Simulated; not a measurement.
A set of 12 reactions (hydrogen abstraction), with CCSD(T)/CBS values in kJ/mol:

```
                                                        reaction      ΔE
`[CH3][GeH2][CH3]` + `F[C](F)F`• → `[CH3][GeH][CH3]`• + `FC(F)F`   -93.5
                             `COC` + `[CH3]`• → `[CH2]OC`• + CH₄   -37.2
                `C[CH2][GaH][Cl]` + F• → `C[CH2][Ga][Cl]`• + H–F  -244.8
                  `OB(O)[TeH]` + `[SiH3]`• → `OB(O)[Te]`• + SiH₄   -93.8
                  `C=C[SiH2]O` + `[SiH3]`• → `C=C[SiH]O`• + SiH₄     3.7
                 `C#[C][AlH][CH3]` + H• → `C#[C][Al][CH3]`• + H₂   -84.3
          `C[CH2][GaH][Cl]` + `[CH3]`• → `C[CH2][Ga][Cl]`• + CH₄  -121.2
                `[CH3][Mg][CH3]` + Cl• → `[CH2][Mg][CH3]`• + HCl    -7.0
       `[CH3][GeH2][CH3]` + `[CH3]`• → `[CH2][GeH2][CH3]`• + CH₄   -10.8
         `[CH3][Mg][CH3]` + `[SiH3]`• → `[CH2][Mg][CH3]`• + SiH₄    36.6
        `C#[C][AlH][CH3]` + `[SiH3]`• → `C#[C][Al][CH3]`• + SiH₄   -30.6
                               GeH₄ + `[CH3]`• → `[GeH3]`• + CH₄   -89.4
```

Computed with an electronic-structure code on PBE0-D4/def2-TZVP structures; ΔE is electronic, products minus reactants. CBS: MP2 limit from def2 TZ/QZ plus the TZ coupled-cluster correction, frozen cores. Small cases extrapolate CCSD(T) itself. DFT in def2-TZVPP. B3LYP here is the variant with VWN-RPA as its local correlation; programs differ in this. Open shells (•) are unrestricted, without spin–orbit coupling. Spin–orbit coupling would lower the free atoms: a little for Cl, F. Elements past krypton have def2 core potentials. For Ga, Ge, Mg, Te outer-core shells are correlated without core-valence functions, so the limit isn't a true one: a few kJ/mol of doubt a bond, and 10 to 20 or more in all where bonds break to atoms. Scalar relativity is left out up to krypton. Each species was taken in one conformer, which may not be the lowest.

Q: Give the mean, mean absolute and largest difference (level minus CCSD(T)/CBS, kJ/mol) for: LDA (SPW92), revPBE-D4, r2SCAN-D4, B97M-V, PBE0-D4, r2SCAN0-D4, B2PLYP, PBE-QIDH, BLYP, B3LYP, r2SCANh, HF/def2-TZVPP, MP2/def2-TZVPP, CCSD/CBS(def2). (Best estimate.)

A: The calculation gave: 
```csv
level,mean,mean absolute,largest
LDA (SPW92),-12.5,20.9,-70.8
revPBE-D4,-5.6,10.3,-19.8
r2SCAN-D4,-2.1,5.7,-13.6
B97M-V,1.8,7.1,16.4
PBE0-D4,-1.8,4.9,-11.5
r2SCAN0-D4,0.5,4.6,15.6
B2PLYP,-2.1,3.3,-9.1
PBE-QIDH,1.0,3.1,11.5
BLYP,-7.9,9.5,-24.0
B3LYP,-4.7,5.8,-14.9
r2SCANh,-1.1,4.7,-11.6
HF/def2-TZVPP,13.6,23.4,104.8
MP2/def2-TZVPP,0.8,6.5,17.8
CCSD/CBS(def2),1.1,2.6,8.0
```

The largest T1 diagnostic in the set is 0.027, for `C=C[SiH]O`• (customary mark 0.045).

CCSD(T)/CBS is a level of theory with its own doubt, and the functionals carry their triple-zeta basis error, so these figures describe this set and don't rank the functionals.

Wall-clock times of runs on species here (2 to 11 atoms): revPBE-D4/def2-TZVPP single point (26 runs), 0.1 to 4.1 s each on 2 to 4 threads; PBE0-D4/def2-TZVPP single point (26 runs), 0.05 to 7 s each on 2 to 4 threads; r2SCAN0-D4/def2-TZVPP single point (26 runs), 0.15 to 15 s each on 2 to 4 threads; B97M-V/def2-TZVPP single point (26 runs), 0.15 to 24 s each on 2 to 4 threads; CCSD(T)/def2-TZVPP single point (26 runs), 0.1 s to 8.9 min each on 2 to 4 threads, plus one NVIDIA H100 GPU for 3 of the runs; PBE0-D4/def2-TZVP vibrational analysis (26 runs), 0.15 s to 4.2 min each on 2 to 4 threads. They ran on various AMD EPYC, Arm Neoverse and Intel Xeon processors (where recorded). Some hosts and some GPUs were shared, so the times are rough. The program was a development build.
